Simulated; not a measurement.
## EuGe2 in the AlB2-type structure

Level of theory: DFT, PBE, scalar-relativistic, collinear spin; plane waves to 420 eV with PAW datasets, 10×10×8 k-mesh, Gaussian smearing of 0.05 eV. The datasets are the program's generated set soft_2.

```
Eu Ge
1.0
     4.41491    0.00000    0.00000
    -2.20745    3.82342    0.00000
     0.00000    0.00000    4.21705
Eu Ge
1 2
Direct
  0.00000 0.00000 0.00000
  0.33333 0.66667 0.50000
  0.66667 0.33333 0.50000
```

The structure was built from a prototype; whether the compound forms in it isn't claimed.

Magnetic state: ferromagnetic, site spin moments Eu 6.73 μB.

Path: Γ–M–K–Γ–A–L–H–A | L–M | H–K, with Γ = (0.000, 0.000, 0.000), M = (0.500, 0.000, 0.000), K = (0.333, 0.333, 0.000), A = (0.000, 0.000, 0.500), L = (0.500, 0.000, 0.500), H = (0.333, 0.333, 0.500) in reciprocal vectors of the calculation's cell.

Levels between -4 and 4 eV from the Fermi level at the path's named points:
```tsv
point	spin	below E_F (eV)	above E_F (eV)
Γ	up	-3.25 -2.46 -2.46 -1.51 -0.47 -0.47 -0.35 -0.35 -0.27 -0.20 -0.14 -0.02	2.22 2.22 3.23 3.37 3.37
Γ	down	-3.23 -2.39 -2.39 -1.24	0.39 1.96 1.96 3.85
M	up	-3.10 -1.94 -1.35 -0.51 -0.40 -0.37 -0.31 -0.29 -0.28 -0.21	1.87 2.52 2.77 3.42 3.81
M	down	-2.98 -1.61 -1.16	1.41 3.08 3.54 3.55
K	up	-0.75 -0.75 -0.43 -0.43 -0.35 -0.29 -0.28 -0.06 -0.06	1.81 1.81 2.18
K	down	-0.33 -0.33	1.89 1.89 2.69
A	up	-2.71 -1.90 -1.90 -0.46 -0.38 -0.31 -0.31 -0.27 -0.05 -0.05 -0.04 -0.04	1.74 1.74 2.79
A	down	-2.74 -1.76 -1.76	0.33 0.33 2.12 2.38 2.38 3.98
L	up	-3.56 -2.21 -2.16 -0.62 -0.35 -0.34 -0.34 -0.33 -0.31 -0.26	0.16
L	down	-3.46 -1.97 -1.93	0.00
H	up	-3.88 -1.94 -1.94 -0.37 -0.36 -0.36 -0.35 -0.33 -0.33 -0.27	2.25 2.25 2.46
H	down	-3.69 -1.71 -1.71	2.33 2.33 2.73
```

Q: By these bands, is it a metal or an insulator, and if it has a gap, where are the band edges on this path?

A: A metal: bands cross the Fermi level.

Run time: 49 s on 2 threads of Arm Neoverse V2, with other jobs on the host, peak memory 0.81 GiB.

Without a U the 4f levels of Eu lie too near the Fermi level, so their share of the states there, and what hangs on it, is overstated. No spin–orbit coupling, a notable omission for heavy elements. The run wasn't fully tested for a lower electronic state. Site moments are of spin, integrated over atomic spheres. The moments were started parallel, and the real magnetic order may be another.
